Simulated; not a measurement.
A trial structure of Be2WN3 was built thus: species swapped into a database cell of Bi3Pt2Pb (Pm, No. 6), with N on the Bi sites, Be on the Pt sites and W on the Pb sites. The dimensions are guesses.

```
Be W N
1.0
     4.22305    0.00000    0.00000
     0.00000    3.05756    0.00000
    -0.04608    0.00000    5.09994
Be W N
2 1 3
Direct
  0.49812 0.50000 0.50062
  0.00252 0.00000 0.99827
  0.71432 0.50000 0.13974
  0.28599 0.50000 0.86189
  0.21394 0.00000 0.36233
  0.78511 0.00000 0.63715
```

All numbers below come from an electronic-structure code, DFT PBE, scalar-relativistic, plane waves, PAW. Cutoff 420 eV, Gaussian smearing, Γ-centred meshes. Cell and atoms relax first on a coarse mesh, the cell is then made exact in the group found at 0.06 to 0.08 Å, and last on a converged mesh; the steps can't lower the symmetry of their start. No spin polarisation.

A guess keeps its type if space group and coordination stay and the shape of the cell changes little (axis ratios within about 15 %, angles within 6°); the volume may change.

Problem. Does this structure survive the relaxation?

Solution. It doesn't keep its type. The symmetry stays Pm (No. 6). The volume per atom shrinks by 13.7 %, from 11.0 to 9.5 Å³. The shortest distance goes from 2.05 Å (Be–N) to 1.68 Å (Be–N). Counting neighbours within 15 % of an atom's shortest distance, the start has Be 6, N 4, W 4 and the end Be 3/4, N 1/3/4, W 5. In detail, at the end around Be on its first site lie 3 N at 1.68–1.71 Å, 1 W at 2.51 Å, 4 Be at 2.67–2.77 Å and 1 W at 2.70 Å; W has 3 N at 1.91–1.98 Å, 2 N at 2.14 Å, 1 Be at 2.51 Å, 1 Be at 2.70 Å and 2 W at 2.77 Å; around N on its first site lie 3 Be at 1.68–1.73 Å and 1 W at 1.91 Å; 3 more sites not described.

```cif
data_structure
_symmetry_space_group_name_H-M 'Pm'
_symmetry_Int_Tables_number 6
_cell_length_a 4.4441
_cell_length_b 2.7688
_cell_length_c 5.0354
_cell_angle_alpha 90.000
_cell_angle_beta 113.441
_cell_angle_gamma 90.000
_cell_volume 56.84
loop_
_atom_site_label
_atom_site_type_symbol
_atom_site_symmetry_multiplicity
_atom_site_Wyckoff_symbol
_atom_site_fract_x
_atom_site_fract_y
_atom_site_fract_z
_atom_site_occupancy
Be1 Be 1 b 0.56706 0.50000 0.68438 1
Be2 Be 1 a 0.12779 0.00000 0.90064 1
W1 W 1 b 0.73109 0.50000 0.26134 1
N1 N 1 b 0.35944 0.50000 0.89969 1
N2 N 1 a 0.99702 0.00000 0.17323 1
N3 N 1 a 0.71759 0.00000 0.58071 1
```

The last run used an 8×12×8 mesh (in the run's order of axes) for its 6-atom cell and Gaussian smearing of 0.10 eV. Spin–orbit coupling, which can matter for W, is left out. Symmetry constrained the relaxation, so the result can be a saddle point. Another cell of the same search, in R-3m, lies 117 meV/atom lower, so this cell isn't the stable form at this level.

In counts of neighbours, a slash parts the counts of unlike sites.

Cost: 5 of the runs behind this (inputs of 6 atoms; 1 unconverged or failed) lasted 33 s to 6.2 min of wall time each (median 2.1 min), on one thread of Intel Xeon at 2.5 GHz (Skylake/Cascade Lake). For example: PBE single point, 33 s; PBE cell relaxation (3 runs), 86 s to 6.2 min each. Launch command: `dft run input.yaml --threads 1 --pin off --max-ram 2560MiB --backend cpu --events-out ev --progress --plain --runs-dir out`. The times give a sense of scale, and aren't a controlled comparison. The hosts were shared with other jobs. The program was a development build.
